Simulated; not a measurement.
Level of theory: DFT PBE, scalar-relativistic, plane waves, PAW. All cells share a 420 eV cutoff and Γ-centred k meshes spaced about 0.3 Å⁻¹ or finer (0.25 for metals, 2π included). No spin polarisation.

A search over trial structures of Si3Bi2Te2 gave this relaxed cell.

```yaml
crystal:
  lattice:
    - [-2.85007, 2.85007, 6.29903]
    - [2.85007, -2.85007, 6.29903]
    - [2.85007, 2.85007, -6.29903]
  atoms:
    - { symbol: Si, position: [0.50000, 0.50000, 0.00000] }
    - { symbol: Si, position: [0.30362, 0.30362, 0.00000] }
    - { symbol: Si, position: [0.69638, 0.69638, 0.00000] }
    - { symbol: Bi, position: [0.50000, 0.00000, 0.50000] }
    - { symbol: Bi, position: [0.00000, 0.50000, 0.50000] }
    - { symbol: Te, position: [0.75000, 0.25000, 0.50000] }
    - { symbol: Te, position: [0.25000, 0.75000, 0.50000] }
```

Wave vectors count in units of this cell's reciprocal vectors.

Task: Does it survive phonon and random-displacement tests?

Result: No. The phonons on a 2×2×2 q mesh of the computed 7-atom cell go imaginary, to 68i cm⁻¹ at q = (0.00, 0.00, 0.00). (Phonon run: 8×8×8 k mesh, Gaussian smearing of 0.10 eV.) With atoms moved at random and symmetry off, it falls by 84 meV/atom into Fmm2 (No. 42). Conventional cell: a = 7.848 Å, b = 12.307 Å, c = 9.262 Å. Around Si on a site of symmetry mm2 lie 2 Si at 2.46 Å, 2 Bi at 2.78 Å and 2 Bi at 3.33 Å; Si on a site of symmetry m is surrounded by 1 Si at 2.46 Å and 2 Te at 2.72 Å; around Bi lie 1 Si at 2.78 Å, 1 Bi at 3.05 Å, 2 Te at 3.15 Å and 1 Si at 3.33 Å; Te has 2 Si at 2.72 Å and 2 Bi at 3.15 Å.

```
CELL_PARAMETERS angstrom
0.00000 6.15367 4.63097
3.92377 0.00000 4.63097
3.92377 6.15367 0.00000
ATOMIC_POSITIONS crystal
Si 0.51457 0.51457 0.48543
Si 0.31878 0.71926 0.28074
Si 0.71926 0.31878 0.68122
Bi 0.45843 0.06964 0.54157
Bi 0.06964 0.45843 0.93036
Te 0.71123 0.71123 0.78877
Te 0.21123 0.21123 0.28877
```

These runs have no spin–orbit coupling, which can matter for Bi and Te. Phonons of metals hang on the k mesh and the smearing.

Wall time of the runs, where recorded: PBE cell relaxation (2 runs, 7 atoms), 97 s to 3.8 min each on one thread; PBE phonon run, 30 min on 3 threads. They ran on Intel Xeon Platinum 8488C (Sapphire Rapids). Launch command of the longest: `dft run input.yaml --threads 3 --pin off --max-ram 7680MiB --backend cpu --events-out ev --progress --plain --runs-dir out`. This isn't a like-for-like benchmark. The hosts were shared, so the times are rough. The program was a development build.
